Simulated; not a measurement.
MoIr₃: relaxation

Launch command:

```bash
dft run input.yaml --threads 2 --pin off --max-ram 3584MiB --backend cpu --events-out ev --progress --plain --runs-dir out
```

Input:

```yaml
crystal:
  lattice:
    - [2.778311, 4.812171, 0.0]
    - [-2.778311, 4.812171, 0.0]
    - [0.0, 0.0, 4.430224]
  atoms:
    - { symbol: Mo, position: [0.3333, 0.3334, 0.25] }
    - { symbol: Mo, position: [0.6666, 0.6667, 0.75] }
    - { symbol: Ir, position: [0.833, 0.833, 0.25] }
    - { symbol: Ir, position: [0.167, 0.666, 0.75] }
    - { symbol: Ir, position: [0.334, 0.833, 0.25] }
    - { symbol: Ir, position: [0.167, 0.167, 0.75] }
    - { symbol: Ir, position: [0.833, 0.334, 0.25] }
    - { symbol: Ir, position: [0.666, 0.167, 0.75] }
  symmetry: { tolerance: 0.0003 }
kpoints:
  mp_grid: { grid: [7, 7, 8], shift: [0, 0, 0] }
magnetization:
  spin_polarized: false
scf:
  occupations: { method: fermi_dirac }
  lower_state_search: "off"
hamiltonian:
  pseudopotentials: { kind: paw }
  xc: pbe
basis:
  ecutwfc: 420
  fft_grid_basis: typed
relax:
  max_steps: 80
  cell: { p_target: 0.0 }
output:
  forces: true
  stress: true
  eigenvalues: true
  bader: true
  populations: true
  elf: true
  write_potential: true
  volumetric_format: npy
  dos:
    e_range: [-12, 8]
    de: 0.05
    projected: { site_lists: { Ir: [Ir], Mo: [Mo] } }
checkpoint:
  read: saved_state
```

Origin of the cell: a known structure type with other elements, at an estimated volume, so it need not be a known compound.

The smearing width isn't typed, so it takes its default of 0.1 eV.

The saved state is a converged single point of the same cell.

Output (shortened):

```
Warning: the atoms were moved onto the symmetric positions of the space group found under crystal.symmetry.tolerance 3.0e-4 (fractional; no operation is sought that the atoms, as they stand i […]
Pseudopotentials: kind: paw
Pseudopotential: Mo, paw, valence charge 14, recommended cutoff 420 eV (normal), Mo.paw
Pseudopotential: Ir, paw, valence charge 17, recommended cutoff 420 eV (normal), Ir.paw
Functional definition: PBE
  exchange = pbe_x(kappa = kappa, mu = beta*pi^2/3)
  correlation = pbe_c(beta = beta)
Crystal: 8 atoms, lattice volume = 118.462 Å³
Basis set: ecut = 420 eV, 2307 PW (Γ), exchange–correlation on 80×80×60 points (8 copies of the dense FFT grid, shifted against one another)
Bands: 78, of which v1, the nominal top of the filled ones, is band 65 counted from 1 (64 counted from 0)
Symmetry: 24 space group operations
[… 7 lines left out …]
Initial density: read from a saved state, or passed on in memory by an earlier SCF of this step, an earlier step, the calling program or the single point that the run made first
Functional: x = pbe(κ = 0.804, μ = 0.219515), c = pbe(β = 0.066725)
SCF iter   1: F=—  HF=-81526.704088 eV  Δρ=3.18e-3  dr2=8.18e-3
SCF iter   2: F=—  HF=-81526.704400 eV  Δρ=1.63e-3  dr2=2.35e-3
SCF iter   3: F=—  HF=-81526.704557 eV  Δρ=1.66e-4  dr2=3.30e-5
SCF iter   4: F=—  HF=-81526.704591 eV  Δρ=2.54e-5  dr2=7.14e-7
SCF iter   5: F=-81526.704591 eV  HF=-81526.704591 eV  Δρ=6.02e-6  dr2=6.72e-8
SCF iter   6: F=-81526.704591 eV  HF=-81526.704591 eV  Δρ=1.61e-6  dr2=3.66e-9
relax step   1: F+E_penalty+E_count = -81526.704591 eV  Δ(F+E_penalty+E_count) = +0.000e0 eV  max|allowed force component| = 1.324e-1 eV/Å  Δτ_max = 0.0000 Å  P = -3.514 GPa  Ω = 118.462 Å³ […]
relax step   2: F+E_penalty+E_count = -81526.641437 eV  Δ(F+E_penalty+E_count) = +6.315e-2 eV  max|allowed force component| = 1.786e-1 eV/Å  Δτ_max = 0.0116 Å  P = +8.929 GPa  Ω = 114.316 Å³ […]
relax step   3: F+E_penalty+E_count = -81526.721304 eV  Δ(F+E_penalty+E_count) = -1.671e-2 eV  max|allowed force component| = 2.560e-2 eV/Å  Δτ_max = 0.0045 Å  P = -0.156 GPa  Ω = 117.251 Å³ […]
relax step   4: F+E_penalty+E_count = -81526.721432 eV  Δ(F+E_penalty+E_count) = -1.279e-4 eV  max|allowed force component| = 5.769e-4 eV/Å  Δτ_max = 0.0011 Å  P = -0.002 GPa  Ω = 117.197 Å³ […]
relax step   5: F+E_penalty+E_count = -81526.720860 eV  Δ(F+E_penalty+E_count) = +5.721e-4 eV  max|allowed force component| = 5.971e-4 eV/Å  Δτ_max = 0.0000 Å  P = +0.005 GPa  Ω = 117.197 Å³  stress off target by 3.69e-2 GPa […]
SCF 5 converged in 8 iterations: F = -81526.720860 eV  dr2 = 2.10e-16
basis re-selected at this cell: Δ(F+E_penalty+E_count) = +5.721e-4 eV, ΔP = +0.007 GPa vs the last step (what re-selecting the basis moved, of the pressure what is left beyond the Pulay corre […]
SCF converged after 8 iterations
Free energy (F): -81526.720860 eV
Harris-Foulkes:  -81526.720860 eV  (|F-HF|=1.46e-11)
Internal energy: -81526.556617 eV  (E = F + TS)
E sigma→0 (E₀):  -81526.638739 eV
Entropy (-TS):   -0.164243 eV (-20.530 meV/atom)
Fermi energy:    24.339838 eV
--- Per-component energies (eV) ---
  E_band       = -673.123227
  E_kinetic    = 4614.676280
  E_local      = -8204.005029  (includes V_loc(G=0)·N_el)
  E_nonlocal   = 717.323361
  E_hartree    = 3067.778557
  E_xc         = -1975.653718
  E_vxc        = -2259.808129  (∫ρ·V_xc dr)
  E_paw        = -61741.224091  (= ΣΔE_a)
  E_vpaw       = -1676.867248  (= ΣTr[D̂ρ^β])
  E_aug_tail   = 0.000423  (compensation charges beyond the density's cutoff)
  E_ewald      = -18005.452401
  E_smearing   = -0.164243  (= −TS)
  Σ components = -81526.720860   (vs F -81526.720860, Δ=0.00e0)
--- Forces (eV/Å), atoms counted from 1 ---
  atom   1  Mo    -0.000000     0.000000     0.000000
  atom   2  Mo     0.000000    -0.000000     0.000000
  atom   3  Ir     0.000000    -0.000597     0.000000
  atom   4  Ir     0.000517    -0.000299     0.000000
  atom   5  Ir     0.000517     0.000299     0.000000
  atom   6  Ir    -0.000000     0.000597     0.000000
  atom   7  Ir    -0.000517     0.000299     0.000000
  atom   8  Ir    -0.000517    -0.000299     0.000000
  max |Σ_I F_I| component: 2.31e-17 eV/Å
--- Stress (GPa, compression-positive) ---
        0.026590       0.000000       0.000000
       -0.000000       0.026590       0.000000
        0.000000       0.000000      -0.036888
  P = ⅓ Tr σ = 0.0054 GPa (0.054 kbar)
--- Relaxed structure (4 steps of the walk, 3 accepted, 1 SCFs on fresh bases) ---
  F+E_penalty+E_count = -81526.720860 eV   max|allowed force component| = 5.971e-4 eV/Å   (the final SCF, on the basis selected at the relaxed cell)
  cell:  # Å, volume = 117.1968 Å³
    - [2.768393, 4.794998, 0.0]
    - [-2.768393, 4.794998, 0.0]
    - [0.0, 0.0, 4.414380]
  atoms:
    - { symbol: Mo, position: [0.333333, 0.333333, 0.25] }
    - { symbol: Mo, position: [0.666667, 0.666667, 0.75] }
    - { symbol: Ir, position: [0.833576, 0.833576, 0.25] }
    - { symbol: Ir, position: [0.166424, 0.667152, 0.75] }
    - { symbol: Ir, position: [0.332848, 0.833576, 0.25] }
    - { symbol: Ir, position: [0.166424, 0.166424, 0.75] }
    - { symbol: Ir, position: [0.833576, 0.332848, 0.25] }
    - { symbol: Ir, position: [0.667152, 0.166424, 0.75] }
--- Löwdin populations: 8 sites ---
  site symbol       q [e]
     0     Mo     14.1026
     1     Mo     14.1026
     2     Ir     16.7345
     3     Ir     16.7345
     4     Ir     16.7345
     5     Ir     16.7345
     6     Ir     16.7345
     7     Ir     16.7345
  spilling = 0.010675 (of n_electrons = 130.000000)
--- Bader charges: 8 sites ---
  site symbol  charge [e]  shift [e]
     0     Mo      1.1229     0.0008
     1     Mo      1.1229     0.0008
     2     Ir     -0.3743     0.0003
     3     Ir     -0.3743     0.0003
     4     Ir     -0.3743     0.0003
     5     Ir     -0.3743     0.0003
     6     Ir     -0.3743     0.0003
     7     Ir     -0.3743     0.0003
  estimated error of the sums over rays = 4.3e-4 e
```

Before:

Space group P6_3/mmc (No. 194); the run's cell has a = 5.557 Å, b = 5.557 Å, c = 4.430 Å, α = 90.00°, β = 90.00°, γ = 60.00°. Shortest distances: Ir–Mo 2.73 Å, Ir–Ir 2.74 Å.

The relaxed structure.

Space group P6_3/mmc (No. 194); the run's cell has a = 5.537 Å, b = 5.537 Å, c = 4.414 Å, α = 90.00°, β = 90.00°, γ = 60.00°. Shortest distances: Ir–Ir 2.72 Å, Ir–Mo 2.73 Å.

```yaml
Free_energy_lowered_by: 2.0 meV/atom
Volume_change: -1.07 %
Final_pressure: 0.01 GPa
Relaxation_steps_listed: 5
```

Caveats: no moments, though an odd count or open d shells may carry them; no spin-orbit coupling, though heavy elements are present; the relaxation held the start's symmetry, so the end may be a saddle point.

It ran for 76 s on 2 threads of Intel(R) Xeon(R) Platinum 8375C CPU @ 2.90GHz (Ice Lake), on a shared host, peak memory 0.74 GiB, from a saved density.
